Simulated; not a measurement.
Method: DFT PBE, scalar-relativistic, plane waves, PAW, and for the lanthanide a 4f-in-core norm-conserving potential. All cells share a 660 eV cutoff and Γ-centred k meshes spaced about 0.3 Å⁻¹ or finer (0.25 for metals, 2π included). No spin polarisation.

Temperature and zero-point effects are left out.

Compare these two cells of Pr3MgH2, each relaxed at this level.

1.

```xyz
6
Lattice="3.6962 0.0000 0.0000 -1.8481 3.2010 0.0000 0.0000 0.0000 11.4580" Properties=species:S:1:pos:R:3 pbc="T T T"
Pr    0.0000    2.1340    8.7411
Pr    1.8481    1.0670    2.7169
Pr    0.0000    0.0000    5.7290
Mg    0.0000    0.0000    0.0000
H     0.0000    2.1340    4.3464
H     1.8481    1.0670    7.1116
```

2.

```xyz
6
Lattice="-2.5034 2.5034 5.1031 2.5034 -2.5034 5.1031 2.5034 2.5034 -5.1031" Properties=species:S:1:pos:R:3 pbc="T T T"
Pr    0.0000    2.5034    2.5515
Pr    2.5034    0.0000    2.5515
Pr    0.0000    0.0000    0.0000
Mg    0.0000    0.0000    5.1031
H     0.0000    2.5034    0.0000
H     2.5034    0.0000    0.0000
```

Task: Which would you expect to be lower, and how large is the difference?

Result: They are level within the accuracy (6 meV/atom apart, with cell 1 the lower in these runs). Cell 1 has space group P-3m1 (No. 164), 22.6 Å³/atom and no gap on its mesh; cell 2 has space group I4/mmm (No. 139), 21.3 Å³/atom and no gap. Counting H atoms around Mg and Pr (those within 1.25 times the shortest such distance or 1.15 times the sum of covalent radii, 1.27 where that leaves under three; the shortest distance is added where it exceeds 1.18 times the sum of covalent radii; a slash parts the counts of unlike sites), cell 1 has Pr 3/6, Mg 6 from 4.8 Å and cell 2 has Pr 2/4, Mg 4 from 2.5 Å. In cell 1, Pr on a site of symmetry 3m has 3 H at 2.69 Å, 3 Mg at 3.45 Å and 9 Pr at 3.69–3.70 Å; Mg has 6 Pr at 3.45 Å and 6 Mg at 3.70 Å; H has 6 Pr at 2.54–2.69 Å; 1 more site not described. In cell 2, Pr on a site of symmetry -4m2 is surrounded by 2 H at 2.55 Å, 8 Pr at 3.54–3.57 Å and 4 Mg at 3.57 Å; Mg has 4 H at 2.50 Å and 12 Pr at 3.54–3.57 Å; around H lie 2 Mg at 2.50 Å and 4 Pr at 2.50–2.55 Å; 1 more site not described. Both come from trial cells of a structure search, whose lowest cell (P4/mmm, 21.8 Å³/atom) lies 46 meV/atom below the lower of the two.

The k mesh leaves some 4 meV/atom of noise in the energy of each metallic cell. With hydrogen, zero-point motion can shift such differences by 10 meV/atom or more. Cells relaxed within their symmetry can be saddle points. Some candidate types were left out of the draw beforehand, so a known form may be missing.

The lanthanide is trivalent by construction, without f bands, f moments or other valences.

Run times: 3 of the runs behind this (PBE cell relaxation; inputs of 6 atoms) took 64 s to 2.1 min of wall time each, on one thread of Arm Neoverse V2. Launch command: `dft run input.yaml --threads 1 --pin off --max-ram 2816MiB --backend cpu --events-out ev --progress --plain --runs-dir out`. The hosts were shared, so the times are rough. The program was a development build.
